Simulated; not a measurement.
# Heating and cooling a random packing of Hf3Cu2

A packing of 20 atoms, thrown in at random and pushed apart as soft spheres with like charges further apart (8 Cu, 12 Hf) went through Langevin stages in a fixed cell of 18.67 Å³/atom, at one k point, without spin and with a Fermi–Dirac width of kT (0.05 eV at least). Theory: DFT PBE, scalar-relativistic, plane waves, PAW.

```json
{"thermostat (K)": "2970", "duration (fs)": "72", "friction (1/fs)": "0.030", "cutoff (eV)": "320", "mean T (K)": "2102", "mean P (GPa)": "4.1", "mean square displacement (Å²)": "0.07"}
{"thermostat (K)": "2970", "duration (fs)": "120", "friction (1/fs)": "0.005", "cutoff (eV)": "420", "mean T (K)": "2372", "mean P (GPa)": "6.2", "mean square displacement (Å²)": "0.38"}
{"thermostat (K)": "2140", "duration (fs)": "105", "friction (1/fs)": "0.005", "cutoff (eV)": "420", "mean T (K)": "2030", "mean P (GPa)": "5.4", "mean square displacement (Å²)": "0.17"}
{"thermostat (K)": "1190", "duration (fs)": "111", "friction (1/fs)": "0.015", "cutoff (eV)": "420", "mean T (K)": "1480", "mean P (GPa)": "3.8", "mean square displacement (Å²)": "0.16"}
{"thermostat (K)": "300", "duration (fs)": "90", "friction (1/fs)": "0.015", "cutoff (eV)": "420", "mean T (K)": "537", "mean P (GPa)": "1.4", "mean square displacement (Å²)": "0.06"}
```

Means run over the second half of a stage; pressure includes the kinetic part; displacements count from the stage's start, the atoms' common shift taken off. In so short a run the atoms moved about a bond length or less in the hot stages, so this is an annealed packing, not a quenched equilibrium liquid.

Cell and atoms were then relaxed on coarser meshes and computed once more: Settings: cutoff 420 eV, Γ-centred mesh 3×3×3 on the computed 20-atom cell, Gaussian smearing of 0.10 eV; no spin polarisation.

Problem. What structure is left?

Solution. One draw of many: 18.68 Å³/atom with no gap on the mesh, 0.04 eV/atom above the elements' standard states (static lattices, no corrections for gases) (a random packing after short dynamics, relaxed).

Counting as bonded all pairs within 1.3 times the summed covalent radii:

```json
{"atom → neighbour": "Cu → Cu", "mean count": "2.75", "mean length (Å)": "2.75", "spread (Å)": "0.30"}
{"atom → neighbour": "Cu → Hf", "mean count": "7.88", "mean length (Å)": "2.91", "spread (Å)": "0.30"}
{"atom → neighbour": "Hf → Cu", "mean count": "5.25", "mean length (Å)": "2.91", "spread (Å)": "0.30"}
{"atom → neighbour": "Hf → Hf", "mean count": "10.67", "mean length (Å)": "3.46", "spread (Å)": "0.43"}
```

Angles between all pairs of such bonds at an atom (mean ± spread): 97 ± 33° at Cu, 95 ± 35° at Hf.

```xyz
20
Lattice="6.8543 -0.2227 0.4684 -0.2088 6.9664 0.2000 0.4690 0.1776 7.8704" Properties=species:S:1:pos:R:3 pbc="T T T"
Hf    2.6430    0.5723    4.9447
Hf    4.1306    4.1308    7.9127
Hf    1.5391    5.6694    7.4717
Hf    0.4127    1.5101    6.9521
Hf    5.9321    3.3428    1.8174
Hf    3.8503    0.8509    7.9364
Hf    3.1577    2.3808    2.6853
Hf    2.6982    3.7350    5.4049
Hf    0.3622    2.3823    4.0388
Hf    3.7056    5.6693    2.7702
Hf    0.8101    0.1656    1.9638
Hf    5.2959    6.3362    5.7549
Cu    1.4513    2.7005    0.6866
Cu    4.8359    2.0896    5.8243
Cu    6.5602    3.8884    6.7106
Cu    5.2309    4.0402    4.3854
Cu    5.3893    5.8377    0.5844
Cu    0.8238    5.5320    4.5176
Cu    5.1985    0.9257    3.3188
Cu    1.3550    4.4838    2.4368
```

The final mesh leaves forces up to 0.29 eV/Å and stresses up to 0.3 GPa: the relaxation ran on a coarser mesh, so the cell's shape, its bonds and its energy belong partly to that mesh.

The relaxation stopped before its thresholds.

The k mesh is coarse. Spin-orbit coupling is left out, which matters for the bands of heavy elements.

Cost: 6 runs of about 79 core-minutes in all (earlier runs that led there not counted), on Arm Neoverse V1 (shared hosts).